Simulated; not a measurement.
The guess for Hf4B3 was proposed by analogy with related compounds (P-3m1, No. 164). Its size is a guess.

```
Hf B
1.0
     3.15000    0.00000    0.00000
    -1.57500    2.72798    0.00000
     0.00000    0.00000   22.90000
Hf B
8 6
Direct
  0.66667 0.33333 0.44600
  0.33333 0.66667 0.55400
  0.00000 0.00000 0.92400
  0.00000 0.00000 0.07600
  0.00000 0.00000 0.22800
  0.00000 0.00000 0.77200
  0.66667 0.33333 0.66300
  0.33333 0.66667 0.33700
  0.33333 0.66667 0.15200
  0.66667 0.33333 0.15200
  0.33333 0.66667 0.00000
  0.66667 0.33333 0.00000
  0.66667 0.33333 0.84800
  0.33333 0.66667 0.84800
```

Theory: DFT PBE, scalar-relativistic, plane waves, PAW. Cutoff 420 eV, Gaussian smearing, Γ-centred meshes. Cell and atoms relax first on a coarse mesh, the cell is then made exact in the group found at 0.06 to 0.08 Å, and last on a converged mesh; the steps can't lower the symmetry of their start. No spin polarisation.

A guess keeps its type if space group and coordination stay and the shape of the cell changes little (axis ratios within about 15 %, angles within 6°); the volume may change.

Question: Will the relaxed cell still be of the starting type?

Answer: It keeps its type. The symmetry stays P-3m1 (No. 164). The volume per atom grows by 3.1 %, from 14.1 to 14.5 Å³. The shortest distance goes from 1.82 Å (B–B) to 1.83 Å (B–B). The ratio c/a of the conventional cell changes by a factor of 1.01. Counting neighbours within 15 % of an atom's shortest distance, the start has B 3, Hf 6/12 and the end B 3, Hf 6/12.

Energies over the elements count from the elements' standard structures at the same level, with no fitted energy shifts.

Question: At what energy does it end?

Answer: −0.63 eV/atom. A negative formation energy is needed for stability but isn't enough: competing phases decide.

The last run used a 12×12×2 mesh (in the run's order of axes) for its 14-atom cell and Gaussian smearing of 0.10 eV. These runs have no spin–orbit coupling, which can matter for Hf. A later test with randomly moved atoms came back to the same energy, though modes that don't fit the test's cell weren't probed.

In counts of neighbours, a slash parts the counts of unlike sites.

Timing: of two of the runs behind this (PBE cell relaxation; inputs of 14 atoms), the shorter took 58 s of wall time and the longer 3.7 min, on one thread of AMD EPYC 7R43 (Zen 3). Launch command: `dft run input.yaml --threads 1 --pin off --max-ram 2560MiB --backend cpu --events-out ev --progress --plain --runs-dir out`. The hosts were shared, so the times are rough. The program was a development build.
